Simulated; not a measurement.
A relaxed cell of BRu4 is given with its symmetry left out. The cell was found from a structure generator's guess, not taken from experiment.

Method: DFT PBE, scalar-relativistic, plane waves, PAW. Cutoff 420 eV, Γ-centred mesh, Gaussian smearing, no spin polarisation.

```yaml
crystal:
  lattice:
    - [2.84319, -3.96345, 0.00000]
    - [2.84319, 3.96345, 0.00000]
    - [0.00000, 0.00000, 2.79633]
  atoms:
    - { symbol: B, position: [0.50000, 0.50000, 0.50000] }
    - { symbol: Ru, position: [0.76239, 0.23761, 0.50000] }
    - { symbol: Ru, position: [0.22541, 0.22541, 0.00000] }
    - { symbol: Ru, position: [0.77459, 0.77459, 0.00000] }
    - { symbol: Ru, position: [0.23761, 0.76239, 0.50000] }
```

The zero of energy is the elements' standard structures at the same level; no fitted shifts are applied.

**Question.** What space group does it have?

**Answer.** Cmmm (No. 65). Conventional cell: a = 5.686 Å, b = 7.927 Å, c = 2.796 Å. B has 6 Ru at 2.08–2.10 Å; around Ru on a site of symmetry m2m lie 1 B at 2.08 Å and 12 Ru at 2.67–2.95 Å; around Ru on a site of symmetry 2mm lie 2 B at 2.10 Å, 7 Ru at 2.56–2.80 Å, 4 Ru at 2.95 Å and 1 Ru at 3.12 Å.

**Question.** How far does it lie from the elements in energy?

**Answer.** +0.03 eV/atom. The formation energy is too near zero to say whether this cell lies below the elements.

**Question.** Is it a metal?

**Answer.** Yes, bands cross the Fermi level on the 8×8×12 mesh.

**Question.** From what recipe could a structure generator have reached it?

**Answer.** One such recipe: species swapped into a database cell of FeCl4 (Cmmm, No. 65). Other recipes can lead to the same cell.

The last run used an 8×8×12 mesh (in the run's order of axes) for its 5-atom cell and Gaussian smearing of 0.10 eV. The k mesh leaves some 4 meV/atom of noise in the energy of each metallic cell. Symmetry constrained the relaxation, so the result can be a saddle point. Another cell of the same search, in P6_3/mmc, lies 104 meV/atom lower, so this cell isn't the stable form at this level.

Wall time of the runs, where recorded: PBE single point (5 atoms), 8.1 s; PBE cell relaxation (3 runs, 5 to 10 atoms), 14 to 64 s each. They ran on one thread of Intel Xeon 6975P-C (Granite Rapids). Launch command: `dft run input.yaml --threads 1 --pin off --max-ram 2560MiB --backend cpu --events-out ev --progress --plain --runs-dir out`. Each time covers all that its run computed. The hosts were shared, and the program was a development build.
